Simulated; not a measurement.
Electrostatic potentials at the Ti nuclei in Ti5Si3 under strain

Cell: a structure deposited in the COD, relaxed with PBE at fixed cell and then changed (z stretched by 1 %, ions relaxed).

```cif
data_structure
_symmetry_space_group_name_H-M 'P 1'
_symmetry_Int_Tables_number 1
_cell_length_a 7.4650
_cell_length_b 7.4650
_cell_length_c 5.2136
_cell_angle_alpha 90.000
_cell_angle_beta 90.000
_cell_angle_gamma 120.000
_cell_volume 251.61
loop_
_atom_site_label
_atom_site_type_symbol
_atom_site_fract_x
_atom_site_fract_y
_atom_site_fract_z
_atom_site_occupancy
Ti1 Ti 0.33333 0.66667 0.00000 1
Ti2 Ti 0.66667 0.33333 0.50000 1
Ti3 Ti 0.66667 0.33333 0.00000 1
Ti4 Ti 0.33333 0.66667 0.50000 1
Ti5 Ti 0.25143 0.00000 0.25000 1
Ti6 Ti 0.25143 0.25143 0.75000 1
Ti7 Ti 0.00000 0.25143 0.25000 1
Ti8 Ti 0.74857 0.00000 0.75000 1
Ti9 Ti 0.74857 0.74857 0.25000 1
Ti10 Ti 0.00000 0.74857 0.75000 1
Si11 Si 0.60846 0.00000 0.25000 1
Si12 Si 0.60846 0.60846 0.75000 1
Si13 Si 0.00000 0.60846 0.25000 1
Si14 Si 0.39154 0.00000 0.75000 1
Si15 Si 0.39154 0.39154 0.25000 1
Si16 Si 0.00000 0.39154 0.75000 1
```

Sites (sets of like atoms) are named by element and the number of their first atom in this list.

All values are calculated (DFT, PBE, plane waves and PAW, scalar-relativistic, 420 eV cutoff, Γ-centred 6×6×7 k-points, Fermi–Dirac smearing 0.05 eV), not measured.

The potential at a nucleus is that of all electrons and the other nuclei. A higher potential binds the core electrons more strongly, so differences between sites of one element are the initial-state part of core-level shifts.

Q: Rank the Ti sites by the potential at the nucleus, lowest first, and give each against the lowest.
A. atom 5: 5 Si at 2.57–2.81 Å, 10 Ti at 3.13–3.25 Å
B. atom 1: 8 Ti at 2.61–3.13 Å, 6 Si at 2.65 Å

A: B (0.00 V), A (0.73 V).

Run time: the run behind this (16 atoms in its input) took 10 s of wall time on 4 threads of AMD EPYC 9R45 (Zen 5), with a peak memory of 1.2 GiB. The command was `dft run input.yaml --threads 4 --pin off --max-ram 8192MiB --backend cpu --events-out ev --progress --plain --runs-dir out`. The host was shared with other jobs. The program was a development build.
